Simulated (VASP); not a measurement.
# HgSe (distorted zincblende), LDA single-point calculation: the unnamed code's output and VASP's

```
CELL_PARAMETERS angstrom
-0.01130 3.27180 3.09220
3.06330 0.00400 3.07690
3.06930 3.26250 -0.00200
ATOMIC_POSITIONS crystal
Hg 0.99630 0.02030 0.99700
Se 0.22620 0.24780 0.24170
```

The unnamed code printed

```
SCF 1 converged in 7 iterations: F = -18905.896572 eV  dr2 = 1.17e-8
  greatest PAW one-centre occupation: 1.000 electrons in one spin orbital (limit 2), on the Hg atom at site 0 (counted from 0), in its partial waves of l = 0
SCF converged after 7 iterations
Free energy (F): -18905.896572 eV
Harris-Foulkes:  -18905.896572 eV  (|F-HF|=3.78e-9)
Internal energy: -18905.896332 eV  (E = F + TS)
E sigma→0 (E₀):  -18905.896452 eV
Entropy (-TS):   -0.000239 eV (-0.120 meV/atom)
Fermi energy:    7.079831 eV
--- Per-component energies (eV) ---
  E_band       = -928.358143
  E_kinetic    = 720.458064
  E_local      = -6021.820504  (includes V_loc(G=0)·N_el)
  E_nonlocal   = -507.594945
  E_hartree    = 2736.493395
  E_xc         = -320.729627
  E_vxc        = -358.141422  (∫ρ·V_xc dr)
  E_paw        = -11482.422172  (= ΣΔE_a)
  E_vpaw       = -234.245538  (= ΣTr[D̂ρ^β])
  E_aug_tail   = 0.000245  (compensation charges beyond the density's cutoff)
  E_ewald      = -4033.074245
  E_core_change = 2.793455  (= ΣΔE_core)
  E_smearing   = -0.000239  (= −TS)
  E_closure    = 0.000000  (closes the sum)
  Σ components = -18905.896572   (vs F -18905.896572, Δ=0.00e0)
--- Forces (eV/Å), atoms counted from 1 ---
  atom   1  Hg    -0.32530623    -0.35430108    -0.37105602
  atom   2  Se     0.32531944     0.35431684     0.37106960
  max |Σ_I F_I| component: 1.58e-5 eV/Å
--- Stress (GPa, compression-positive) ---
       -3.638537       0.998981       1.168521
        0.998981      -4.881153       0.841919
        1.168521       0.841919      -3.830830
  P = ⅓ Tr σ = -4.1168 GPa (-41.168 kbar)
--- Band table (eV; the first three rows and the last of 112) ---
  k-point 0: bands = ["-107.3581", "-55.6995", "-55.6531", "-55.6454", "-40.4510", "-40.4387", "-40.4304", "-40.3957", "-40.3948", "-5.9264", "0.1582", "0.3906", "0.4462", "0.9133", "0.9628", "5.7097", "6.8573", "7.0661", "7.0934", "12.4380", "12.4996", "12.7632"]
  k-point 1: bands = ["-107.3581", "-55.6996", "-55.6531", "-55.6454", "-40.4510", "-40.4387", "-40.4304", "-40.3957", "-40.3948", "-5.8344", "0.1983", "0.4516", "0.4695", "0.9246", "0.9568", "4.6764", "6.6268", "6.8802", "7.7329", "11.9403", "12.6582", "13.1524"]
  k-point 2: bands = ["-107.3581", "-55.6996", "-55.6532", "-55.6454", "-40.4511", "-40.4388", "-40.4303", "-40.3957", "-40.3948", "-5.6430", "0.2983", "0.4798", "0.7275", "0.9530", "0.9851", "3.1155", "6.2172", "6.5771", "7.9833", "12.4607", "12.8624", "13.7217"]
  k-point 111: bands = ["-107.3581", "-55.6998", "-55.6531", "-55.6454", "-40.4512", "-40.4387", "-40.4303", "-40.3957", "-40.3948", "-5.4812", "0.6148", "0.6626", "0.8913", "0.9269", "1.0301", "1.7361", "5.9744", "6.1457", "8.3075", "13.0828", "13.5819", "13.7527"]
```

The two codes use different PAW datasets and cutoffs. VASP's cell holds 18 valence electrons and the unnamed code's 36. LDA means the Perdew–Zunger form with relativistic exchange in VASP and the Perdew–Wang form in the unnamed code. The unnamed code's stress includes a Pulay correction; VASP's doesn't.

Question: What does VASP give for the same cell and level of theory?

Answer: gap between bands v and c on the k mesh 0.03 eV; least direct gap on the k mesh 0.03 eV; pressure -3.8 GPa; largest force 0.65 eV/Å.

From OUTCAR

```
k-points           NKPTS =    112   k-points in BZ     NKDIM =    112   number of bands    NBANDS=     16

   NELECT =      18.0000    total number of electrons

   dimension x,y,z NGX =    36 NGY =   32 NGZ =   36
   dimension x,y,z NGXF=    72 NGYF=   64 NGZF=   72

  energy-cutoff  :      520.00
  volume of cell :       61.90
      direct lattice vectors                 reciprocal lattice vectors
    -0.011300000  3.271800000  3.092200000    -0.162177282  0.152672263  0.161261978
     3.063300000  0.004000000  3.076900000     0.163089301 -0.153331594  0.162833329
     3.069300000  3.262500000 -0.002000000     0.162439625  0.153593936 -0.161921310

 k-points in reciprocal lattice and weights: KPOINTS created by Atomic Simulation Env
   0.00000000  0.00000000  0.00000000       0.005
   0.16666667  0.00000000  0.00000000       0.009
   0.33333333  0.00000000 -0.00000000       0.009
   0.50000000  0.00000000  0.00000000       0.005
   0.00000000  0.16666667  0.00000000       0.009
   0.16666667  0.16666667 -0.00000000       0.009
   0.33333333  0.16666667 -0.00000000       0.009
   0.50000000  0.16666667 -0.00000000       0.009
   ...

 E-fermi :   0.7959

 k-point     1 :       0.0000    0.0000    0.0000
  band No.  band energies     occupation
      1     -12.1781      2.00000
      2      -6.1600      2.00000
      3      -5.9258      2.00000
      4      -5.8696      2.00000
      5      -5.4045      2.00000
      6      -5.3552      2.00000
      7      -0.5314      2.00000
      8       0.5723      1.99997
      9       0.7822      1.32912
     10       0.8094      0.67450
     11       6.1475      0.00000
     12       6.2093      0.00000
     13       6.4725      0.00000
     14       8.7295      0.00000
     15      11.2406      0.00000
     16      11.7765      0.00000

 k-point     2 :       0.1667    0.0000    0.0000
  band No.  band energies     occupation
      1     -12.0916      2.00000
      2      -6.1209      2.00000
      3      -5.9082      2.00000
      4      -5.8078      2.00000
      5      -5.3944      2.00000
      6      -5.3561      2.00000
      7      -1.5437      2.00000
      8       0.3623      2.00000
      9       0.6113      1.99980
     10       1.4094      0.00000
     11       5.6438      0.00000
     12       6.3789      0.00000
     13       6.8535      0.00000
     14       9.9497      0.00000
     15      10.6252      0.00000
     16      11.0217      0.00000

 k-point     3 :       0.3333    0.0000   -0.0000
  band No.  band energies     occupation
      1     -11.9121      2.00000
      2      -6.0391      2.00000
      3      -5.8873      2.00000
      4      -5.5417      2.00000
      5      -5.3629      2.00000
      6      -5.3264      2.00000
      7      -3.0683      2.00000
      8      -0.0207      2.00000
      9       0.3285      2.00000
     10       1.6236      0.00000
     11       6.2095      0.00000
     12       6.5307      0.00000
     13       7.3671      0.00000
     14       9.6903      0.00000
     15      10.9768      0.00000
     16      11.2650      0.00000

 k-point     4 :       0.5000    0.0000    0.0000
  band No.  band energies     occupation
      1     -11.8192      2.00000
      2      -5.9991      2.00000
      3      -5.8830      2.00000
      4      -5.3891      2.00000
      5      -5.2973      2.00000
      6      -5.1047      2.00000
      7      -3.9947      2.00000
      8      -0.2023      2.00000
      9       0.1953      2.00000
     10       1.5733      0.00000
     11       6.3725      0.00000
     12       7.1508      0.00000
     13       7.4182      0.00000
     14       9.6470      0.00000
     15      11.9421      0.00000
     16      12.5013      0.00000

 k-point     5 :       0.0000    0.1667    0.0000
  band No.  band energies     occupation
      1     -12.0905      2.00000
      2      -6.1164      2.00000
      3      -5.8918      2.00000
      4      -5.8186      2.00000
      5      -5.4030      2.00000
      6      -5.3518      2.00000
      7      -1.5145      2.00000
      8       0.2899      2.00000
      9       0.6520      1.99850
     10       1.3789      0.00000
     11       5.6971      0.00000
     12       6.3806      0.00000
     13       6.7740      0.00000
     14       9.8290      0.00000
     15      10.7719      0.00000
     16      10.9981      0.00000

 k-point     6 :       0.1667    0.1667   -0.0000
  band No.  band energies     occupation
      1     -12.0529      2.00000
      2      -6.0995      2.00000
      3      -5.8926      2.00000
      4      -5.7826      2.00000
      5      -5.3949      2.00000
      6      -5.3673      2.00000
      7      -1.6306      2.00000
      8       0.0185      2.00000
      9       0.2119      2.00000
     10       2.0489      0.00000
     11       4.9471      0.00000
     12       6.7649      0.00000
     13       7.2489      0.00000
     14       9.3587      0.00000
     15      10.8908      0.00000
     16      11.7438      0.00000

 ...

  Total       -1.2820487     -1.7518630     -1.3583088      0.4388831      0.3618719      0.4889515
  in kB      -33.1849285    -45.3457386    -35.1588671     11.3601797      9.3667998     12.6561650
  external PRESSURE =     -37.8965114 kB  Pullay stress =       0.0000000 kB

 POSITION                                       TOTAL-FORCE (eV/Angst)
 -----------------------------------------------------------------------------------
      3.11102      6.51249      3.14123        -0.348451     -0.380836     -0.402295
      1.49838      1.52962      1.46143         0.348451      0.380836      0.402295
 -----------------------------------------------------------------------------------
    total drift:                                0.000026      0.000147     -0.000036

  FREE ENERGIE OF THE ION-ELECTRON SYSTEM (eV)
  ---------------------------------------------------
  free  energy   TOTEN  =        -5.3441787625 eV

  energy  without entropy=       -5.3439393706  energy(sigma->0) =       -5.34405907
```

The LDA single point behind this (2 atoms in its input) needed 37 s (wall time) on one MPI rank of Intel Xeon 6975P-C. Launch command: `mpirun -np 1 vasp_std`. The host was shared, so the time is rough.
